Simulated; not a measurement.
The calculation used DFT PBE, scalar-relativistic, plane waves, PAW. All cells share a 420 eV cutoff and Γ-centred k meshes spaced at most about 0.3 Å⁻¹ (2π included). No spin polarisation.

These are static total energies at zero pressure.

Compare these two cells of Be2S3, each relaxed at this level.

A.

```
CELL_PARAMETERS angstrom
6.58105 0.00000 0.00000
0.00000 3.51175 0.00000
-0.16945 0.00000 6.96838
ATOMIC_POSITIONS crystal
Be 0.81163 0.46086 0.97804
Be 0.81163 0.53914 0.47804
Be 0.18896 0.03549 0.74802
Be 0.18896 0.96451 0.24802
S 0.64567 0.37532 0.72261
S 0.64567 0.62468 0.22261
S 0.35332 0.53291 0.80625
S 0.35332 0.46709 0.30625
S 0.00051 0.96674 0.99551
S 0.00051 0.03326 0.49551
```

B.

```
CELL_PARAMETERS angstrom
4.20018 -3.36176 0.00000
4.20018 3.36176 0.00000
0.00000 0.00000 5.93333
ATOMIC_POSITIONS crystal
Be 0.63889 0.36111 0.23161
Be 0.36111 0.63889 0.73161
Be 0.10652 0.89348 0.25798
Be 0.89348 0.10652 0.75798
S 0.36746 0.63254 0.07659
S 0.63254 0.36746 0.57659
S 0.73453 0.99573 0.07841
S 0.26547 0.00427 0.57841
S 0.00427 0.26547 0.07841
S 0.99573 0.73453 0.57841
```

Question: Which would you expect to be lower, and how large is the difference?

Answer: A is lower, by 84 meV/atom. A has space group Pc (No. 7), 16.1 Å³/atom and a gap of 1.31 eV on its mesh; B has space group Cmc2_1 (No. 36), 16.8 Å³/atom and a gap of 1.17 eV. Counting S atoms around Be (those within 1.25 times the shortest such distance or 1.15 times the sum of covalent radii, 1.27 where that leaves under three; a slash parts the counts of unlike sites), A has Be 4 and B has Be 4/5. A and B both hold S–S pairs. Origin: A, invented, then shaken at random and relaxed again; B, invented.

Weakly bound directions are ill-defined at this level, which has no dispersion term (Cmc2_1), and this can change margins and order among such cells. Kohn–Sham gaps at this level usually fall short of measured ones. Cells relaxed within their symmetry can be saddle points.
